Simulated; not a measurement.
# Calculated 87Sr nuclear quadrupole resonance for Sr2Si

Cell: an entry of the Crystallography Open Database (COD), ions relaxed with PBE at fixed cell.

```
Sr Si
1.0
     8.13000    0.00000    0.00000
     0.00000    5.16000    0.00000
     0.00000    0.00000    9.54000
Sr Si
8 4
Cartesian
  6.9045 1.2900 0.7449
  5.2905 3.8700 5.5149
  2.8395 1.2900 4.0251
  1.2255 3.8700 8.7951
  7.9727 1.2900 6.4299
  4.2223 3.8700 1.6599
  3.9077 1.2900 7.8801
  0.1573 3.8700 3.1101
  2.0044 1.2900 0.9692
  2.0606 3.8700 5.7392
  6.0694 1.2900 3.8008
  6.1256 3.8700 8.5708
```

Atom numbers follow the list; atoms alike are taken as one site, whose name carries the number of the first.

Computed with an electronic-structure code: DFT, r2SCAN, plane waves and PAW, scalar-relativistic, 500 eV cutoff, Γ-centred 4×6×3 k-points, Fermi–Dirac smearing 0.02 eV.

87Sr: I = 9/2, Q = 305.0 mb (year-2017 value). Static lattice, zero field.

Sites with a gradient: Sr1 (atoms 1, 2, 3, 4; 4 Si at 3.17–3.24 Å); Sr5 (atoms 5, 6, 7, 8; 3 Si at 3.25–3.47 Å; also 5 Sr at 3.76–3.84 Å, 2 Si at 3.83 Å).

Problem. The simulated spectrum has lines at 1.31, 1.38, 1.57, 1.69, 2.14, 2.65, 2.93, 2.96, 3.00, 3.56 MHz. Sort them into the sets that belong together, and say which site each set most likely comes from.

Solution. For I = 9/2 and η = 0 the lines are |C_Q|/24 times 1, 2, 3 and 4; η shifts the lowest up most. At large η the states mix, and weaker lines appear at sums of the main ones; lines under 5 % of the strongest are left out. Sr1: 1.31, 1.69, 2.65, 3.00, 3.56 MHz (|C_Q| = 21.5 MHz, η = 0.25). Sr5: 1.38, 1.57, 2.14, 2.93, 2.96 MHz (|C_Q| = 17.9 MHz, η = 0.46).

The sites follow from the calculation. Like point charges on the first shell alone (each adding as 1/d³) would put Sr5 above Sr1: the covalent part of each bond and the atoms beyond the first shell count as well.

Without spin–orbit coupling (the program notes it for Sr) the gradients can shift by some per cent, and by up to a factor of two, as the program warns.

The run took 99 s of wall time (99 s of CPU time) and 1.6 GiB at its peak, on 1 thread of Intel Xeon Platinum 8259CL CPU @ 2.50GHz (Skylake/Cascade Lake) (x86_64; 44 cores open to the job, memory cap 2.5 GiB, no GPU), a shared host with a load of 0.5 a core.
